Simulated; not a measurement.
An input:

```yaml
crystal:
  lattice:
    - [12.0, 0.0, 0.0]
    - [0.0, 12.3, 0.0]
    - [0.0, 0.0, 12.6]
  atoms:
    - { symbol: Cl, position: [0.5, 0.5, 0.4209954979] }
    - { symbol: Cl, position: [0.5, 0.5, 0.5790045021] }
hamiltonian:
  xc: r2scan
  pseudopotentials:
    kind: paw_fr
    paw:
      Cl: "pseudopotentials/Cl.paw"
basis:
  ecutwfc: 500
  fft_grid_basis: typed
kpoints:
  mp_grid: { grid: [1, 1, 1], shift: [0, 0, 0] }
magnetization:
  noncollinear: true
  spin_orbit: true
scf:
  occupations: { method: fermi_dirac, width: 0.01 }
```

Terminal output

```
Engine: dft, x86_64-unknown-linux-gnu
Pseudopotentials: kind: paw_fr
Pseudopotential: Cl, paw_fr, valence charge 7, recommended cutoff 500 eV (meta_gga) 
Functional definition: r2SCAN
  parameter k0 = 0.174
  parameter k1 = 0.065
  parameter a1 = 4.9479
  exchange = r2scan_x(k0 = k0, k1 = k1, a1 = a1)
  correlation = r2scan_c
non-collinear run that drives no moment, with spin-orbit: no starting moment large enough to seed its density (crystal.atoms[].spin), no starting occupations that ask for one, no magnetisation constraint and no magnetic field, so the semilocal B_xc is pinned to zero
Crystal: 2 atoms, lattice volume = 1859.760 Å³
Basis set: ecut = 500 eV, 47207 PW (Γ), exchange–correlation on 360×360×384 points (64 copies of the dense FFT grid, shifted against one another)
Bands: 22, of which v1, the nominal top of the filled ones, is band 14 counted from 1 (13 counted from 0)
Symmetry: 8 space group operations + 8 with time reversal
Magnetic group: BNS 47.250 (UNI 348), of the structure as read, at distance tolerance 1.2e-4 Å
k-points: 1
Projection manifold: j_resolved (fully-relativistic pseudo-atomic orbitals)
Non-local potential: Cl, projectors of the file, l = 0: 2, l = 1: 4, l = 2: 4
PAW form: soft (Blöchl's): semilocal exchange-correlation on the pseudo side does not see the compensation charge
PAW frozen core: Cl, regenerated for the run's functional (the file was generated under x = pbe(κ = 0.804, μ = 0.2195149727645171), c = pbe(β = 0.06672455060314922))
PAW one-centre angular grid: Cl, 302 points (default); XC on 160 Gauss nodes
Initial density: superposition of atomic densities (neutral atoms: chi_scale 0, normalization atom)
Initial wavefunctions: pseudopotential atomic-orbital guess
Functional: x = r2scan, c = r2scan; τ floored in thin density (d = 2e-4 eV/Å³)
iter 1 solved again at ethr=5.54e-3 eV; its pass at ethr=1.00e-1 eV (dr2=7.76e-1 eV) is discarded
SCF iter   1: F=—  HF=-2166.518771 eV  |F-HF|=—  |Δ(HF+E_count)|=         —  Δρ=8.93e-3  dr2=8.02e-1  dr2_τ=9.04e-3  dr2_m=0.00e0 (ungated)  ethr=5.54e-3  |M|=0.00e0 ∫|m|=0.00e0 μB  |m|>n=0.0e0 m-floor=0.0e0 τ_xc=0.0e0  β_m=0.30  ⟨swp⟩=7.0  Hψ=183  notcnv=0
spin=Noncollinear: Resta preconditioning applied to the charge; magnetization (m_x, m_y, m_z) channels mix plain (no charge-response kernel on spin).
SCF iter   2: F=—  HF=-2166.392824 eV  |F-HF|=—  |Δ(HF+E_count)|=   1.26e-1  Δρ=6.00e-3  dr2=3.48e-1  dr2_τ=7.75e-4  dr2_m=0.00e0 (ungated)  ethr=5.54e-3  |M|=0.00e0 ∫|m|=0.00e0 μB  |m|>n=0.0e0 m-floor=0.0e0 τ_xc=0.0e0  β_m=0.59  ⟨swp⟩=2.0  Hψ=44  notcnv=0
iter 3 solved again at ethr=1.03e-5 eV; its pass at ethr=2.48e-3 eV (dr2=1.44e-3 eV) is discarded
SCF iter   3: F=—  HF=-2166.321801 eV  |F-HF|=—  |Δ(HF+E_count)|=   7.10e-2  Δρ=3.35e-4  dr2=9.28e-4  dr2_τ=2.80e-5  dr2_m=0.00e0 (ungated)  ethr=1.03e-5  |M|=0.00e0 ∫|m|=0.00e0 μB  |m|>n=0.0e0 m-floor=0.0e0 τ_xc=0.0e0  β_m=0.60  ⟨swp⟩=5.0  Hψ=132  notcnv=0  defer=6
eigensolver tolerance schedule: the retry pair's looser diagonalisation over-reported the residual by 0.56 of it (diagonalisation noise at 0.56 of the residual, at the tolerance the schedule requests for it); recorded, not acted on — ethr = c·dr2/N_el stays at c = 1.0e-1
SCF iter   4: F=—  HF=-2166.322204 eV  |F-HF|=—  |Δ(HF+E_count)|=   4.03e-4  Δρ=1.20e-4  dr2=1.25e-4  dr2_τ=1.04e-6  dr2_m=0.00e0 (ungated)  ethr=6.63e-6  |M|=0.00e0 ∫|m|=0.00e0 μB  |m|>n=0.0e0 m-floor=0.0e0 τ_xc=0.0e0  β_m=0.76  ⟨swp⟩=3.0  Hψ=50  notcnv=0  defer=6
SCF iter   5: F=—  HF=-2166.322285 eV  |F-HF|=—  |Δ(HF+E_count)|=   8.15e-5  Δρ=9.49e-6  dr2=1.67e-6  dr2_τ=1.47e-8  dr2_m=0.00e0 (ungated)  ethr=8.92e-7  |M|=0.00e0 ∫|m|=0.00e0 μB  |m|>n=0.0e0 m-floor=0.0e0 τ_xc=0.0e0  β_m=0.86  ⟨swp⟩=5.0  Hψ=66  notcnv=0  defer=4
SCF iter   6: F=-2166.322285 eV  HF=-2166.322285 eV  |F-HF|=8.87e-9  |Δ(HF+E_count)|=   3.03e-7  Δρ=1.65e-6  dr2=3.85e-8  dr2_τ=5.20e-10  dr2_m=0.00e0 (ungated)  ethr=1.20e-8  |M|=0.00e0 ∫|m|=0.00e0 μB  |m|>n=0.0e0 m-floor=0.0e0 τ_xc=0.0e0  ⟨swp⟩=4.0  Hψ=58  notcnv=0  defer=4
SCF 1 converged in 6 iterations: F = -2166.322285 eV  dr2 = 3.85e-8
SCF converged after 6 iterations
the last check of whether an eigenvalue changes by more than its tolerance under the output density was not made (no_room)
Magnetization: |M| = 0.0000 μB,  M = (+0.0000, +0.0000, +0.0000) μB
Absolute magnetization: 0.0000 μB (∫|m|)
  site 0: m = (+0.0000, +0.0000, +0.0000) μB, |m| = 0.0000 μB  (R = 0.82 Å)
  site 1: m = (+0.0000, +0.0000, +0.0000) μB, |m| = 0.0000 μB  (R = 0.82 Å)
Free energy (F): -2166.322285 eV
Harris-Foulkes:  -2166.322285 eV  (|F-HF|=8.87e-9)
Internal energy: -2166.322285 eV  (E = F + TS)
E sigma→0 (E₀):  -2166.322285 eV
Fermi energy:    -5.618198 eV
--- Per-component energies (eV) ---
  E_band       = -182.956760
  E_kinetic    = 318.607120
  E_local      = -1755.825810  (includes V_loc(G=0)·N_el)
  E_nonlocal   = 56.964938
  E_hartree    = 719.491854
  E_xc         = -205.430626
  E_vxc        = -267.046575  (∫ρ·V_xc dr)
  E_paw        = -1331.794412  (= ΣΔE_a)
  E_vpaw       = 9.850761  (= ΣTr[D̂ρ^β])
  E_aug_tail   = 0.000074  (compensation charges beyond the density's cutoff)
  E_vtau       = 15.504024  (kinetic-family band-sum trace: ∫τ·v_τ [+ j·A + Jᵃ·Aᵃ] dr)
  E_ewald      = 31.936802
  E_core_change = -0.272225  (= ΣΔE_core)
  E_smearing   = -0.000000  (= −TS)
  E_closure    = -0.000000  (closes the sum)
  Σ components = -2166.322285   (vs F -2166.322285, Δ=0.00e0)
```

Cost: the run behind this (2 atoms in its input) took 2.2 min on one thread (processor not recorded). The program was a development build.
